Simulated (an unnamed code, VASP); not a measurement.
# C215N (N_C) in two plane-wave programs

Wanted: the spread between two codes on one cell, functional and k mesh. The cell is taken from a series of runs on this material, whose earlier steps may have relaxed, scaled, displaced or heated it; both programs get it as it stands.

Method: plane waves, with VASP 6.6.1 beside it; PBEsol, in the unnamed code.

### 1. Set-up

The cell holds 216 atoms: 215 C and 1 N. Its edges and angles: a = 10.636 Å, b = 10.636 Å, c = 10.636 Å, α = 90.0°, β = 90.0°, γ = 90.0°. It derives from C (C (Fd-3m)). Nearest the centre at fractional (0.417, 0.417, 0.417): N216 at 0.33 Å, C108 at 1.53 Å, C107 at 1.53 Å, C105 at 1.53 Å, C106 at 1.82 Å, C111 at 2.47 Å, C102 at 2.47 Å, C110 at 2.48 Å. The cell carries charge −1.

### 2. VASP: single point, PBEsol

A single point takes one fixed geometry, so differences don't come from the geometry; what else differs is listed under the comparison.

Lines of VASP's logs that name or quote its potential files are left out.

The input, INCAR:

```
SYSTEM = C215N
PREC = Accurate
ENCUT = 520
EDIFF = 1E-06
NELM = 120
ISMEAR = 0
SIGMA = 0.01
LREAL = Auto
ALGO = Normal
GGA = PS
NELECT = 866
NBANDS = 584
LORBIT = 11
LWAVE = .FALSE.
LCHARG = .FALSE.
ISIF = 2
ISYM = 2
LASPH = .TRUE.
GGA_COMPAT = .FALSE.
EFERMI = MIDGAP
```

The input, POSCAR:

```
C215N
1.0
   10.6361331050      0.0000000000      0.0000000000
    0.0000000000     10.6361331050      0.0000000000
    0.0000000000      0.0000000000     10.6361331050
C N
215 1
Direct
    0.9997400000      0.9998000000      0.0001200000
    0.0003000000      0.1664700000      0.1667900000
[... 9 atom lines left out ...]
    0.1677200000      0.1674400000      0.3334400000
[... 3 atom lines left out ...]
    0.2519100000      0.2515200000      0.4172800000
[... 10 atom lines left out ...]
    0.1677200000      0.3331300000      0.1677500000
[... 3 atom lines left out ...]
    0.2519100000      0.4169700000      0.2518400000
[... 3 atom lines left out ...]
    0.1674800000      0.3345900000      0.5005400000
    0.1674900000      0.5002300000      0.3349100000
    0.0836800000      0.4168900000      0.4172100000
[... 1 atom line left out ...]
    0.2477400000      0.4204400000      0.5851500000
    0.2477500000      0.5848400000      0.4207500000
[... 33 atom lines left out ...]
    0.3336000000      0.1648100000      0.1651200000
[... 3 atom lines left out ...]
    0.4172100000      0.2467200000      0.2470300000
[... 3 atom lines left out ...]
    0.3334100000      0.1668200000      0.4996400000
[... 1 atom line left out ...]
    0.5007800000      0.1646200000      0.3322900000
    0.4168200000      0.0826200000      0.4162900000
    0.4158800000      0.2514600000      0.5811400000
[... 1 atom line left out ...]
    0.5860800000      0.2466600000      0.4158000000
[... 3 atom lines left out ...]
    0.4996400000      0.1673800000      0.6652800000
[... 5 atom lines left out ...]
    0.3334100000      0.4993200000      0.1671400000
    0.5007800000      0.3319700000      0.1649400000
[... 1 atom line left out ...]
    0.4168200000      0.4159800000      0.0829300000
    0.4158800000      0.5808200000      0.2517800000
    0.5860800000      0.4154800000      0.2469800000
[... 1 atom line left out ...]
    0.3387600000      0.3309100000      0.3312200000
    0.3169500000      0.5151300000      0.5154500000
    0.5020700000      0.3308200000      0.4942000000
    0.5020700000      0.4938900000      0.3311200000
    0.4121700000      0.5847900000      0.5851000000
    0.5813900000      0.4168400000      0.5811700000
    0.5813800000      0.5808500000      0.4171500000
    0.3325100000      0.3345500000      0.6654300000
[... 2 atom lines left out ...]
    0.4980800000      0.5000700000      0.6653900000
    0.4158600000      0.4168100000      0.7493400000
[... 5 atom lines left out ...]
    0.4996400000      0.6649700000      0.1677000000
[... 5 atom lines left out ...]
    0.3325100000      0.6651200000      0.3348700000
[... 1 atom line left out ...]
    0.4980800000      0.6650700000      0.5003800000
[... 1 atom line left out ...]
    0.4158600000      0.7490300000      0.4171200000
[... 3 atom lines left out ...]
    0.3329300000      0.6690000000      0.6693200000
[... 16 atom lines left out ...]
    0.6680200000      0.1646800000      0.4994100000
[... 15 atom lines left out ...]
    0.6680200000      0.4990900000      0.1650000000
[... 6 atom lines left out ...]
    0.6681100000      0.3319300000      0.3322400000
    0.6659600000      0.4992900000      0.4996100000
[... 2 atom lines left out ...]
    0.7501800000      0.4159500000      0.4162600000
[... 3 atom lines left out ...]
    0.6653700000      0.3330800000      0.6653100000
[... 15 atom lines left out ...]
    0.6653700000      0.6649900000      0.3333900000
[... 15 atom lines left out ...]
    0.4348100000      0.3984600000      0.3987700000
```

The input, KPOINTS:

```
Points of the shifted mesh
8
Reciprocal
 0.2500000000  0.2500000000  0.2500000000 1
 0.2500000000  0.2500000000  0.7500000000 1
 0.2500000000  0.7500000000  0.2500000000 1
 0.2500000000  0.7500000000  0.7500000000 1
 0.7500000000  0.2500000000  0.2500000000 1
 0.7500000000  0.2500000000  0.7500000000 1
 0.7500000000  0.7500000000  0.2500000000 1
 0.7500000000  0.7500000000  0.7500000000 1
```

The projector-augmented-wave data sets are C and N (PBE family, release 64).

Command:

```sh
export OMP_NUM_THREADS=3
mpirun -np 1 vasp_std
```

Numbers of over 12 decimals in the logs are rounded to 6 here.

Log:

```text
[banner, memory and clock lines left out]
running    1 mpi-ranks, on    1 nodes
[...]
Offloading initialized ...    1 GPUs detected
[...]
|                                                                             |
|               ----> ADVICE to this user running VASP <----                  |
|                                                                             |
|     You enforced a specific xc type in the INCAR file but a different       |
|     [... a line on the potential file left out ...]
|     I HOPE YOU KNOW WHAT YOU ARE DOING!                                     |
|                                                                             |

 LDA part: xc-table for (Slater+PW92), standard interpolation
 POSCAR, INCAR and KPOINTS ok, starting setup
[...]
entering main loop
       N       E                     dE             d eps       ncg     rms          rms(c)
DAV:   1     0.270028098781E+04    0.27003E+04   -0.46263E+05  9344   0.146E+03
DAV:   2    -0.188781932401E+04   -0.45881E+04   -0.43640E+04 11304   0.290E+02
DAV:   3    -0.213330711195E+04   -0.24549E+03   -0.24307E+03 11704   0.631E+01
DAV:   4    -0.213828651768E+04   -0.49794E+01   -0.49596E+01 11744   0.892E+00
DAV:   5    -0.213839900747E+04   -0.11249E+00   -0.11231E+00 11712   0.131E+00BRMIX: very serious problems
 the old and the new charge density differ
 old charge density:   865.00000 new  866.00000
    0.599E+01
DAV:   6    -0.208012377437E+04    0.58275E+02   -0.42378E+01 10760   0.827E+00    0.351E+01
DAV:   7    -0.206085429048E+04    0.19269E+02   -0.51621E+01 10888   0.884E+00    0.766E+00
DAV:   8    -0.206088549810E+04   -0.31208E-01   -0.22502E+00 11264   0.212E+00    0.271E+00
DAV:   9    -0.206085848631E+04    0.27012E-01   -0.62819E-01 11360   0.116E+00    0.112E+00
[...]
DAV:  14    -0.206083534364E+04    0.37979E-04   -0.55130E-04 12320   0.373E-02    0.192E-02
DAV:  15    -0.206083534185E+04    0.17964E-05   -0.10368E-04 11072   0.143E-02    0.147E-02
DAV:  16    -0.206083534127E+04    0.57317E-06   -0.88190E-06 11160   0.351E-03
   1 F= -.20608353E+04 E0= -.20608353E+04  d E =0.000000E+00
```

Parts of OUTCAR (step 2):

```text
  FREE ENERGIE OF THE ION-ELECTRON SYSTEM (eV)
  ---------------------------------------------------
  free  energy   TOTEN  =     -2060.8353412737 eV

  energy  without entropy=    -2060.8353412737  energy(sigma->0) =    -2060.83534127
```

The run ends at a pressure of 7.14 GPa, with forces up to 0.21 eV/Å.

### 3. The unnamed code: single point, PBEsol

The unnamed code runs on its PAW soft_1 files.

The same cell, functional and mesh now go to the unnamed code.

The input, input.yaml:

```yaml
crystal:
  checkpoint: "../qm1.relax.run"
  host: checkpoint
total_charge: -1
basis:
  ecutwfc: 420
  xc_grid: 2
hamiltonian:
  xc: pbesol
  pseudopotentials: { kind: paw, paw: { folder: soft_1 }, xc_functional: pbe }
kpoints:
  mp_grid: { grid: [2, 2, 2], shift: [0.5, 0.5, 0.5] }
scf:
  occupations: { method: fixed }
  max_iter: 80
output:
  forces: true
  charged_corrections:
    epsilon: 5.86
    static_epsilon: 5.86
    defect_position: [0.416667, 0.416667, 0.416667]
  eigenvalues: true
  eigenstates: { localisation: true }
checkpoint:
  read: "../qm1.relax.run"
  write: "../qm1.semi.run"
  compress: false
  write_wavefunctions: false
  write_every: 100000
```

Command:

```sh
dft run input.yaml --threads 32 --pin off --max-ram 84787MiB --backend cuda --events-out ev --progress --plain --runs-dir out --max-vram 78GiB
```

Log:

```text
Warning: the atoms were moved onto the symmetric positions of the space group found under crystal.symmetry.tolerance 1.0e-5 (fractional; no operation is sought that the atoms, as they stand in a round, miss by more than twice it, and no atom is moved by as much as it), and the run uses the moved positions. Before a round's move an operation carried an atom to 1.55e-4 Å from where it should land, the largest such dist
Warning: checkpoint.read: the run can stay near the saved state's solution: 60 site(s) moved relative to the saved geometry (max |Δs| = 5.162e-6 fractional); the SCF starts from the saved state under `checkpoint.density_extrapolation: transplant`, in force with no word given; its orbitals are not used off its sites. A run without `checkpoint.read` takes nothing of the state. A lower free energy from it at the same po
crystal.checkpoint: the structure is that of <dir>, a `relax` run, at its step 15: its result, under pbesol at a charge of -1 e; 216 atoms read, 0 with a starting moment; crystal.structure_sha256 for this input is
Engine: dft, aarch64-unknown-linux-gnu
Pseudopotentials: kind: paw
Pseudopotential: C, paw, valence charge 4, recommended cutoff 420 eV (normal), soft_1/C.paw
Pseudopotential: N, paw, valence charge 5, recommended cutoff 420 eV (normal), soft_1/N.paw
Functional definition: PBEsol
  exchange = pbesol_x
  correlation = pbesol_c
device memory: the entry about to start is reckoned to put 17.6 GiB on a device that reports 182.5 GiB free (of which the cap on the GPU budget leaves the run 78.0 GiB)
GPU FFT provider: cuFFT
GPU libraries: cuBLAS 13.8.1, cuFFT 12.4.0, cuSOLVER 12.3.2
GPU matrix products: emulated (plane waves: as basis.precision tells), large ones in fixed point in workspaces of 1.00 GiB
Crystal: 216 atoms, lattice volume = 1203.237 Å³
Basis set: ecut = 420 eV, 23583 PW (Γ), exchange–correlation on 144×144×144 points (8 copies of the dense FFT grid, shifted against one another)
Bands: 649, of which v1, the nominal top of the filled ones, is band 433 counted from 1 (432 counted from 0)
Symmetry: 2 space group operations
Space group: Cm (ITA 8), of the structure as read, at distance tolerance 1.1e-4 Å
k-points: 3 of 8 (time reversal used)
Non-local potential: C, projectors of the file, l = 0: 2, l = 1: 2, l = 2: 1
Non-local potential: N, projectors of the file, l = 0: 2, l = 1: 2, l = 2: 1
PAW form: soft (Blöchl's): semilocal exchange-correlation on the pseudo side does not see the compensation charge
PAW frozen core: C, regenerated for the run's functional, and the local potential with it (the file was generated under x = pbe(κ = 0.804, μ = 0.219515), c = pbe(β = 0.066725))
PAW frozen core: N, regenerated for the run's functional, and the local potential with it (the file was generated under x = pbe(κ = 0.804, μ = 0.219515), c = pbe(β = 0.066725))
PAW one-centre angular grid: C, 110 points (default); XC on 64 Gauss nodes
PAW one-centre angular grid: N, 110 points (default); XC on 64 Gauss nodes
Initial density: read from a saved state, or passed on in memory by an earlier SCF of this step, an earlier step, the calling program or the single point that the run made first, carried with its atoms to this geometry
Initial wavefunctions: pseudopotential atomic-orbital guess
GPU buffer pool allocated for 373248 grid points (all kernels)
GPU transforms: local potential and band sums: pruned to the plane-wave sphere, on 72×72×72
Functional: x = pbesol(κ = 0.804, μ = 0.123457), c = pbesol(β = 0.046)
iter 1 solved again at ethr=4.29e-7 eV; its pass at ethr=3.10e-3 eV (dr2=3.72e-3 eV) is discarded
SCF iter   1: F=—  HF=-53391.456525 eV  |Δ(HF+E_count)|=         —  Δρ=4.67e-4  dr2=2.26e-3  Hψ=11653
preconditioner: auto → Resta (q_TF=auto, 2.583 Å⁻¹)  ε∞=4.4  [insulator: Δε(μ)=1.051 eV  Ē_g=17.146 eV  n_scr=364 (ndim 8)  ℏωp=31.5 eV  f_vac=0.000  ε∞_Penn≈4.4]
SCF iter   2: F=—  HF=-53391.454996 eV  |Δ(HF+E_count)|=   1.53e-3  Δρ=2.48e-4  dr2=3.93e-4  Hψ=1857
SCF iter   3: F=—  HF=-53391.456017 eV  |Δ(HF+E_count)|=   1.02e-3  Δρ=7.26e-5  dr2=5.80e-5  Hψ=2269
SCF iter   4: F=—  HF=-53391.460532 eV  |Δ(HF+E_count)|=   4.52e-3  Δρ=1.47e-5  dr2=1.85e-6  Hψ=2637
SCF iter   5: F=—  HF=-53391.460532 eV  |Δ(HF+E_count)|=   3.53e-8  Δρ=4.24e-6  dr2=1.27e-7  Hψ=2631
SCF iter   6: F=-53391.460533 eV  HF=-53391.460533 eV  |Δ(HF+E_count)|=   3.22e-8  Δρ=5.47e-7  dr2=2.88e-9  Hψ=11179
SCF 1 converged in 6 iterations: F = -53391.460533 eV  dr2 = 2.88e-9
  greatest PAW one-centre occupation: 0.780 electrons in one spin orbital (limit 2), on the N atom at site 108 (counted from 0), in its partial waves of l = 0
SCF converged after 6 iterations
Free energy (F): -53391.460533 eV
Harris-Foulkes:  -53391.460533 eV  (|F-HF|=6.98e-10)
Internal energy: -53391.460533 eV  (E = F + TS)
E sigma→0 (E₀):  -53391.460533 eV
Fermi energy:    17.091966 eV
--- Per-component energies (eV) ---
  E_band       = 3922.147843
  E_kinetic    = 19564.356681
  E_local      = -11828.892002  (includes V_loc(G=0)·N_el)
  E_nonlocal   = 4991.514937
  E_hartree    = 2829.512295
  E_xc         = -10292.937533
  E_vxc        = -12755.916325  (∫ρ·V_xc dr)
  E_paw        = -20787.267372  (= ΣΔE_a)
  E_vpaw       = -1707.945575  (= ΣTr[D̂ρ^β])
  E_aug_tail   = 0.005331  (compensation charges beyond the density's cutoff)
  E_ewald      = -37872.317574
  E_core_change = 4.564703  (= ΣΔE_core)
  E_smearing   = -0.000000  (= −TS)
  E_closure    = -0.000000  (closes the sum)
  E_deformation_potential = -21.952757  (in the stress; not in F)
  Σ components = -53391.460533   (vs F -53391.460533, Δ=0.00e0)
--- Forces (eV/Å), atoms counted from 1 ---
  atom   1  C      0.00700899     0.00864649     0.00864649
  atom   2  C      0.00367934     0.00660022     0.00660022
  atom   3  C      0.01091819     0.00741044     0.00785965
  atom   4  C      0.01091819     0.00785965     0.00741044
  atom   5  C     -0.00918896    -0.00868493    -0.00868493
  atom   6  C     -0.01041235    -0.00602256    -0.00602256
  [... 210 more lines of this table ...]
  max |Σ_I F_I| component: 1.17e-5 eV/Å
--- Charged-cell corrections in eV (Makov–Payne, q = -1.000 e, ε = 5.860) ---
  F (periodic)     = -53391.460533  (uncorrected; the corrections below are reported, never added to it)
  E_corr1          = +0.327752  (monopole, q²α_M/2εL)
  F Makov-Payne    = -53391.132781  (F + E_corr1; no measured alignment; for a localised charge, not one spread in a band: unchecked)
  no potential alignment in this run, which stands beside a crystal: run the host's input off dft write-host-input, and read the two finished runs by dft place-levels (neither reads a slab, a wire or a sheet, whose cell leaves a vacuum)
--- Band table (eV) ---
  k-point 0: bands = ["-8.0284", "-7.6413", "-7.4597", "-7.4235", "-7.1144", "-6.9366", "-6.8973", "-6.6192", "-6.4309", "-6.4228", "-6.3821", "-6.1279", "-5.9431", "-5.9194", "-5.9095", "-5.8691", "-
  k-point 1: bands = ["-8.0284", "-7.6413", "-7.4591", "-7.4240", "-7.1147", "-6.9361", "-6.8976", "-6.6196", "-6.4303", "-6.4231", "-6.3821", "-6.1277", "-5.9425", "-5.9189", "-5.9101", "-5.8692", "-
  k-point 2: bands = ["-8.0318", "-7.6111", "-7.4596", "-7.4588", "-7.0981", "-6.9371", "-6.9365", "-6.5900", "-6.4307", "-6.4299", "-6.3517", "-6.0839", "-5.9199", "-5.9194", "-5.9189", "-5.8940", "-
```

Wall time 3.9 s (1 × NVIDIA GB200 (shared by up to 2 runs) with 32 threads of Arm Neoverse V2, shared host); peak memory 1.7 GiB.

The column dr2 measures how far the density is from self-consistency, as an energy; F and HF (Harris–Foulkes) agree once it is small.

### 4. Side by side

Known differences besides the potentials themselves: fixed occupations in the unnamed code, narrow Gaussian smearing in VASP; the cutoff is 420 eV in the unnamed code and 520 eV in VASP (PREC = Accurate, projectors in real space); the unnamed code makes its cores anew for this functional, VASP keeps those of its PBE data sets. Total energies have different zeros and are not compared.

Both answers:

| quantity | unnamed code | VASP | difference |
| --- | --- | --- | --- |
| gap on the k mesh (eV) | 1.039 | 1.034 | +0.005 |

The largest component of a force difference here is 51 meV/Å. A gap on the mesh is an upper bound, since the band edges may lie between its points. The cell carries a charge of -1 e against a uniform background, so its pressure also hangs on how the neutralising background is counted, and in a defect's cell a gap may be the spacing between its levels.

### 5. Results

* difference in gap on the k mesh (single point, PBEsol): 0.0050 eV

What this shows: The difference in gap on the k mesh is 0.0050 eV (single point, PBEsol), within the 0.08 eV picked in this series as the mark of a large difference. Such differences can come from data sets, numerical settings and the points named under the comparisons, not from the functional's error against experiment.

[Lines on the potential files, build, host, timing and source positions are cut from VASP's logs without a mark.]

[Logs are printed without paths, hosts, clocks, repeated set-up lines and the standing remarks that a program may print on its own settings, such as how far it seeks lower states.]

[Hosts, paths, dates, database ids (printed as entryN), source tags and the programs' standing remarks are cut or masked in the printed files.]

[VASP runs that did not converge can be left out without a line of their own.]
